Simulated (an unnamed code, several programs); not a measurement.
CdHg3Te4, ordered on the zincblende lattice (I-42m) with 8 atoms a cell, relaxed with PBE in the unnamed code (plane waves, PAW): space group I-42m (No. 121), tetragonal; a = 6.642 Å, c = 13.286 Å in the conventional setting, 36.63 Å³ an atom. Cd has 4 Te at 2.87 Å; Te has 1 Cd at 2.87 Å and 3 Hg at 2.88 Å; Hg has 4 Te at 2.88 Å. The cell was then scaled with its shape and fractional coordinates held, which makes it stiffer than a relaxed compression. No spin polarisation and no zero-point or thermal motion; the cell was built from a prototype and may be hypothetical.

```tsv
V (Å³/atom)	E (meV/atom)
34.431	16.55
35.530	4.00
36.629	0.00
38.826	12.16
```

Question: Pass a cubic E = c₀ + c₁u + c₂u² + c₃u³, with u = V − 36.354 Å³, through these points.

Answer: c₀ = 0.27, c₁ = -1.839, c₂ = 3.114, c₃ = -0.1720 (meV and Å³).

Question: Where is the minimum, and what bulk modulus follows?

Answer: dE/du = 0 at u = +0.303, so V₀ = 36.66 Å³. B = V₀ d²E/dV² = 36.66 × (2c₂ + 6c₃u) = 36.66 × 5.916 = 217 meV/Å³, and 1 meV/Å³ is 0.16022 GPa: 35 GPa. A third-order Birch-Murnaghan fit to all five points gives 36.66 Å³ and 34 GPa.

Question: Predict the energy and the pressure at the withheld volume, 37.728 Å³.

Answer: With u = +1.374: E ≈ 3.18 meV and P = −dE/dV ≈ -0.92 GPa. The run gives 3.11 meV and, from its stress, -0.91 GPa.

Cost: 5 of the runs behind this (PBE single point; inputs of 8 atoms) needed 6 to 6.7 s of wall time each (median 6.4 s), on 2 threads of Intel Xeon 6975P-C (Granite Rapids). Launch command: `dft run input.yaml --threads 2 --pin off --max-ram 3686MiB --backend cpu --events-out ev --progress --plain --runs-dir out`. The hosts were shared, so the times are rough. The unnamed code was a development build.
